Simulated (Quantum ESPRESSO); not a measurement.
# TiAs (Pm-3m) in Quantum ESPRESSO: settings compared

Aim: see how the results for TiAs move with the level of theory and the settings. Levels: PW91, vdW-DF-cx. Tasks: phonons.

Everything below comes from runs of Quantum ESPRESSO 7.5. Logs are shortened: lines on timing, memory, paths and dates and some standing lists are left out, and cuts for length are marked.

### Step 1. The crystal as given

The structure is cubic, space group Pm-3m (No. 221). The conventional cell has a = 3.195 Å, b = 3.195 Å, c = 3.195 Å, α = 90.00°, β = 90.00°, γ = 90.00°. Ti (site symmetry m-3m) has 8 As at 2.77 Å as nearest neighbours. As (site symmetry m-3m) is surrounded by 8 Ti at 2.77 Å.

The cell was built by a generator and needn't be a form met in nature.

### Step 2. Phonons, PW91

pw.in reads:

```
&CONTROL
  calculation = 'scf'
  prefix = 'pwscf'
  outdir = './tmp'
  pseudo_dir = './pseudo'
  tprnfor = .true.
  tstress = .true.
  disk_io = 'low'
/
&SYSTEM
  ibrav = 0
  nat = 2
  ntyp = 2
  ecutwfc = 45
  ecutrho = 360
  nbnd = 15
  input_dft = 'pw91'
  occupations = 'smearing'
  smearing = 'mv'
  degauss = 0.01469973
/
&ELECTRONS
  conv_thr = 4d-10
  electron_maxstep = 120
  mixing_beta = 0.5
/
ATOMIC_SPECIES
Ti    47.8670 ti_pbe_v1.4.uspp.F.UPF
As    74.9216 as_pbe_v1.uspp.F.UPF
CELL_PARAMETERS angstrom
   3.1946100000    0.0000000000    0.0000000000
   0.0000000000    3.1946100000    0.0000000000
   0.0000000000    0.0000000000    3.1946100000
ATOMIC_POSITIONS angstrom
Ti     1.5973050000    1.5973050000    1.5973050000
As     0.0000000000    0.0000000000    0.0000000000
K_POINTS automatic
8 8 8 0 0 0
```

relax.in reads:

```
&CONTROL
  calculation = 'vc-relax'
  prefix = 'pwscf'
  outdir = './tmp'
  pseudo_dir = './pseudo'
  tprnfor = .true.
  tstress = .true.
  disk_io = 'low'
  nstep = 40
  forc_conv_thr = 0.0001
  etot_conv_thr = 1d-06
/
&SYSTEM
  ibrav = 0
  nat = 2
  ntyp = 2
  ecutwfc = 45
  ecutrho = 360
  nbnd = 15
  input_dft = 'pw91'
  occupations = 'smearing'
  smearing = 'mv'
  degauss = 0.01469973
/
&ELECTRONS
  conv_thr = 4d-10
  electron_maxstep = 120
  mixing_beta = 0.5
/
&IONS
  ion_dynamics = 'bfgs'
/
&CELL
  cell_dynamics = 'bfgs'
  press = 0
  press_conv_thr = 0.2
/
ATOMIC_SPECIES
Ti    47.8670 ti_pbe_v1.4.uspp.F.UPF
As    74.9216 as_pbe_v1.uspp.F.UPF
CELL_PARAMETERS angstrom
   3.1946100000    0.0000000000    0.0000000000
   0.0000000000    3.1946100000    0.0000000000
   0.0000000000    0.0000000000    3.1946100000
ATOMIC_POSITIONS angstrom
Ti     1.5973050000    1.5973050000    1.5973050000
As     0.0000000000    0.0000000000    0.0000000000
K_POINTS automatic
8 8 8 0 0 0
```

scf2.in reads:

```
&CONTROL
  calculation = 'scf'
  prefix = 'pwscf'
  outdir = './tmp'
  pseudo_dir = './pseudo'
  tprnfor = .true.
  tstress = .true.
  disk_io = 'low'
/
&SYSTEM
  ibrav = 0
  nat = 2
  ntyp = 2
  ecutwfc = 45
  ecutrho = 360
  nbnd = 15
  input_dft = 'pw91'
  occupations = 'smearing'
  smearing = 'mv'
  degauss = 0.01469973
/
&ELECTRONS
  conv_thr = 1d-13
  electron_maxstep = 120
  mixing_beta = 0.5
  startingpot = 'file'
  startingwfc = 'file'
/
ATOMIC_SPECIES
Ti    47.8670 ti_pbe_v1.4.uspp.F.UPF
As    74.9216 as_pbe_v1.uspp.F.UPF
CELL_PARAMETERS angstrom
   3.1972232675    0.0000000000    0.0000000000
   0.0000000000    3.1972232675    0.0000000000
   0.0000000000    0.0000000000    3.1972232675
ATOMIC_POSITIONS angstrom
Ti     1.5986116337    1.5986116337    1.5986116337
As     0.0000000000    0.0000000000    0.0000000000
K_POINTS automatic
8 8 8 0 0 0
```

ph.in reads:

```
phonons of TiAs
&INPUTPH
  prefix = 'pwscf'
  outdir = './tmp'
  tr2_ph = 1d-18
  fildyn = 'dyn'
  niter_ph = 90
  alpha_mix(1) = 0.4
/
0.0000000000 0.0000000000 0.0000000000
```

dynmat.in reads:

```
&INPUT
  fildyn = 'dyn'
  asr = 'crystal'
  filout = 'dynmat.disp'
  fileig = 'dynmat.eig'
/
```

Potentials or basis: GBRV 1.5 PBE.

Launch:

```bash
$ OMP_NUM_THREADS=1 pw.x -in pw.in > pw.out
$ OMP_NUM_THREADS=1 pw.x -in relax.in > relax.out
$ OMP_NUM_THREADS=1 pw.x -in scf2.in > scf2.out
$ OMP_NUM_THREADS=1 ph.x -in ph.in > ph.out
$ OMP_NUM_THREADS=1 dynmat.x -in dynmat.in > dynmat.out
```

pw.out:

```text
This program is part of the open-source Quantum ESPRESSO suite
     for quantum simulation of materials; please cite
         "P. Giannozzi et al., J. Phys.:Condens. Matter 21 395502 (2009);
         "P. Giannozzi et al., J. Phys.:Condens. Matter 29 465901 (2017);
         "P. Giannozzi et al., J. Chem. Phys. 152 154105 (2020);
     in publications or presentations arising from this work. More details at

     IMPORTANT: XC functional enforced from input :
     Exchange-correlation= PW91
                           (   1   4   2   2   0   0   0)
     Any further DFT definition will be discarded
     Please, verify this is what you really want

     Message from routine setup:
     using ibrav=0 with symmetry is DISCOURAGED, use correct ibrav instead

     G-vector sticks info
     --------------------
     sticks:   dense  smooth     PW     G-vecs:    dense   smooth      PW
     Sum        1041     517    177                25413     9045    1647

     Using Slab Decomposition

     bravais-lattice index     =            0
     lattice parameter (alat)  =       6.0369  a.u.
     unit-cell volume          =     220.0139 (a.u.)^3
     number of atoms/cell      =            2
     number of atomic types    =            2
     number of electrons       =        17.00
     number of Kohn-Sham states=           15
     kinetic-energy cutoff     =      45.0000  Ry
     charge density cutoff     =     360.0000  Ry
     scf convergence threshold =      4.0E-10
     mixing beta               =       0.5000
     number of iterations used =            8  plain     mixing
     Exchange-correlation= PW91
                           (   1   4   2   2   0   0   0)

     celldm(1)=   6.036938  celldm(2)=   0.000000  celldm(3)=   0.000000
     celldm(4)=   0.000000  celldm(5)=   0.000000  celldm(6)=   0.000000

     crystal axes: (cart. coord. in units of alat)
               a(1) = (   1.000000   0.000000   0.000000 )
               a(2) = (   0.000000   1.000000   0.000000 )
               a(3) = (   0.000000   0.000000   1.000000 )

     reciprocal axes: (cart. coord. in units 2 pi/alat)
               b(1) = (  1.000000  0.000000  0.000000 )
               b(2) = (  0.000000  1.000000  0.000000 )
               b(3) = (  0.000000  0.000000  1.000000 )

     PseudoPot. # 1 for Ti read from file:
     ti_pbe_v1.4.uspp.F.UPF
     Pseudo is Ultrasoft + core correction, Zval = 12.0
     Generated by new atomic code, or converted to UPF format
     Using radial grid of  851 points,  6 beta functions with:
                l(1) =   0
                l(2) =   0
                l(3) =   1
                l(4) =   1
                l(5) =   2
                l(6) =   2
     Q(r) pseudized with  6 coefficients,  rinner =    1.000   1.000   1.000
                                                       1.000   1.000

     PseudoPot. # 2 for As read from file:
     as_pbe_v1.uspp.F.UPF
     Pseudo is Ultrasoft + core correction, Zval =  5.0
     Generated by new atomic code, or converted to UPF format
     Using radial grid of  875 points,  6 beta functions with:
                l(1) =   0
                l(2) =   0
                l(3) =   1
                l(4) =   1
                l(5) =   2
                l(6) =   2
     Q(r) pseudized with  8 coefficients,  rinner =    1.300   1.300   1.300
                                                       1.300   1.300

     atomic species   valence    mass     pseudopotential
     Ti               12.00    47.86700     Ti( 1.00)
     As                5.00    74.92160     As( 1.00)

     48 Sym. Ops., with inversion, found

   Cartesian axes

     site n.     atom                  positions (alat units)
         1        Ti     tau(   1) = (   0.5000000   0.5000000   0.5000000  )
         2        As     tau(   2) = (   0.0000000   0.0000000   0.0000000  )

     number of k points=    35  Marzari-Vanderbilt smearing, width (Ry)=  0.0147
                       cart. coord. in units 2pi/alat
        k(    1) = (   0.0000000   0.0000000   0.0000000), wk =   0.0039062
        k(    2) = (   0.0000000   0.0000000   0.1250000), wk =   0.0234375
        k(    3) = (   0.0000000   0.0000000   0.2500000), wk =   0.0234375
        k(    4) = (   0.0000000   0.0000000   0.3750000), wk =   0.0234375
        k(    5) = (   0.0000000   0.0000000  -0.5000000), wk =   0.0117188
        k(    6) = (   0.0000000   0.1250000   0.1250000), wk =   0.0468750
[... 27 lines left out ...]
        k(   34) = (   0.3750000  -0.5000000  -0.5000000), wk =   0.0234375
        k(   35) = (  -0.5000000  -0.5000000  -0.5000000), wk =   0.0039062

     Dense  grid:    25413 G-vectors     FFT dimensions: (  40,  40,  40)

     Smooth grid:     9045 G-vectors     FFT dimensions: (  25,  25,  25)

     Check: negative core charge=   -0.000005

     Initial potential from superposition of free atoms

     starting charge      15.9997, renormalised to      17.0000

     negative rho (up, down):  1.059E-03 0.000E+00
     Starting wfcs are   14 randomized atomic wfcs +    1 random wfcs

     Self-consistent Calculation

     iteration #  1     ecut=    45.00 Ry     beta= 0.50
     Davidson diagonalization with overlap
     ethr =  1.00E-02,  avg # of iterations =  4.4

     negative rho (up, down):  1.261E-03 0.000E+00

     total energy              =    -159.67997143 Ry
     estimated scf accuracy    <       0.35358855 Ry

     iteration #  2     ecut=    45.00 Ry     beta= 0.50
     Davidson diagonalization with overlap
     ethr =  2.08E-03,  avg # of iterations =  2.4
[... 87 lines left out ...]
     iteration # 12     ecut=    45.00 Ry     beta= 0.50
     Davidson diagonalization with overlap
     ethr =  7.26E-12,  avg # of iterations =  1.0

     negative rho (up, down):  5.728E-04 0.000E+00

     End of self-consistent calculation

          k = 0.0000 0.0000 0.0000 (  1141 PWs)   bands (ev):

   -44.2831 -20.4985 -20.4985 -20.4985  -0.7326  11.3250  11.3250  13.3215
    13.3215  13.3215  14.3998  14.3998  14.3998  18.1452  21.8032

          k = 0.0000 0.0000 0.1250 (  1129 PWs)   bands (ev):

   -44.2811 -20.5233 -20.4961 -20.4961  -0.5306  10.4699  11.4235  12.8129
    12.8129  13.2616  14.4240  15.0713  15.0713  18.9479  21.5091
[... 153 lines left out ...]
   -44.2463 -20.6215 -20.5980 -20.5951   3.3249   7.8688   8.1960   9.1979
    13.8410  13.9901  14.6612  15.5865  17.4351  17.5449  18.6111

          k = 0.3750-0.5000-0.5000 (  1096 PWs)   bands (ev):

   -44.2443 -20.6179 -20.6179 -20.5933   3.7051   7.8731   7.8731   8.7017
    14.0282  15.0756  15.0756  15.3264  16.6960  17.4012  18.5288

          k =-0.5000-0.5000-0.5000 (  1088 PWs)   bands (ev):

   -44.2424 -20.6144 -20.6144 -20.6144   4.2043   7.8092   7.8092   7.8092
    15.3354  15.3354  15.8115  15.8115  17.4631  17.4631  17.4631

     the Fermi energy is    12.5725 ev

!    total energy              =    -159.83275719 Ry
     estimated scf accuracy    <          3.1E-10 Ry
     smearing contrib. (-TS)   =       0.00063904 Ry
     internal energy E=F+TS    =    -159.83339623 Ry

     The total energy is F=E-TS. E is the sum of the following terms:
     one-electron contribution =     -43.52411750 Ry
     hartree contribution      =      29.06794631 Ry
     xc contribution           =     -50.00841508 Ry
     ewald contribution        =     -95.36880995 Ry

     convergence has been achieved in  12 iterations

     negative rho (up, down):  5.728E-04 0.000E+00

     Forces acting on atoms (cartesian axes, Ry/au):

     atom    1 type  1   force =     0.00000000    0.00000000    0.00000000
     atom    2 type  2   force =     0.00000000    0.00000000    0.00000000

     Total force =     0.000000     Total SCF correction =     0.000000

     Computing stress (Cartesian axis) and pressure

     negative rho (up, down):  5.728E-04 0.000E+00
          total   stress  (Ry/bohr**3)                   (kbar)     P=        3.08
   0.00002094   0.00000000   0.00000000            3.08        0.00        0.00
   0.00000000   0.00002094   0.00000000            0.00        3.08        0.00
   0.00000000   0.00000000   0.00002094            0.00        0.00        3.08

=------------------------------------------------------------------------------=
   JOB DONE.
=------------------------------------------------------------------------------=
```

relax.out:

```text
This program is part of the open-source Quantum ESPRESSO suite
     for quantum simulation of materials; please cite
         "P. Giannozzi et al., J. Phys.:Condens. Matter 21 395502 (2009);
         "P. Giannozzi et al., J. Phys.:Condens. Matter 29 465901 (2017);
         "P. Giannozzi et al., J. Chem. Phys. 152 154105 (2020);
[... 1515 lines left out ...]
   0.00000000   0.00000032   0.00000000            0.00        0.05        0.00
   0.00000000   0.00000000   0.00000032            0.00        0.00        0.05

=------------------------------------------------------------------------------=
   JOB DONE.
=------------------------------------------------------------------------------=
```

It took 2.6 min on 1 thread of Arm Neoverse V2, shared host; peak memory 0.13 GiB.

Results:

```
Free energy                            : -2174.6355 eV
Relaxed volume                         : 16.34 Å³/atom
Relaxed cell                           : a = 3.197 Å, b = 3.197 Å, c = 3.197 Å, α = 90.00°, β = 90.00°, γ = 90.00°
Space group after relaxing (to 0.05 Å) : Pm-3m (No. 221)
Pressure after relaxing                : 0.0 GPa
Band gap on the k mesh                 : none (metal or under the smearing width)
Highest phonon frequency at Γ          : 166 cm⁻¹
Most unstable mode                     : 25i cm⁻¹
```

Final structure:
```xyz
2
Lattice="3.1972 0.0000 0.0000 0.0000 3.1972 0.0000 0.0000 0.0000 3.1972" Properties=species:S:1:pos:R:3 pbc="T T T"
Ti    1.5986    1.5986    1.5986
As    0.0000    0.0000    0.0000
```

Levels at points of the mesh, in eV from the Fermi level:
| k point | band 5 | band 6 | band 7 | band 8 | band 9 | band 10 | band 11 | band 12 |
| --- | --- | --- | --- | --- | --- | --- | --- | --- |
| (0.00, 0.00, 0.00) | -13.29 | -1.24 | -1.24 | 0.75 | 0.75 | 0.75 | 1.82 | 1.82 |
| (0.00, 0.00, -0.50) | -11.35 | -6.62 | -0.98 | -0.98 | -0.47 | 1.99 | 2.68 | 5.48 |
| (0.00, -0.50, -0.50) | -10.40 | -4.29 | -4.29 | -1.26 | 0.80 | 0.80 | 2.12 | 2.69 |
| (-0.50, -0.50, -0.50) | -8.37 | -4.75 | -4.75 | -4.75 | 2.75 | 2.75 | 3.23 | 3.23 |

Phonon frequencies in cm⁻¹ (negative: imaginary):
```csv
q point,frequencies
"(0.000, 0.000, 0.000)",-25 -25 -25 166 166 166
```

Optical modes at Γ, degenerate ones joined:
```csv
cm⁻¹,components,symmetry,active in
166,3,T1u,IR
```

Caveat: the mesh is thin for the phonons of a metal; the potentials were made for another functional, which shifts forces and pressure.

(Part 1 of 2 ends here.)
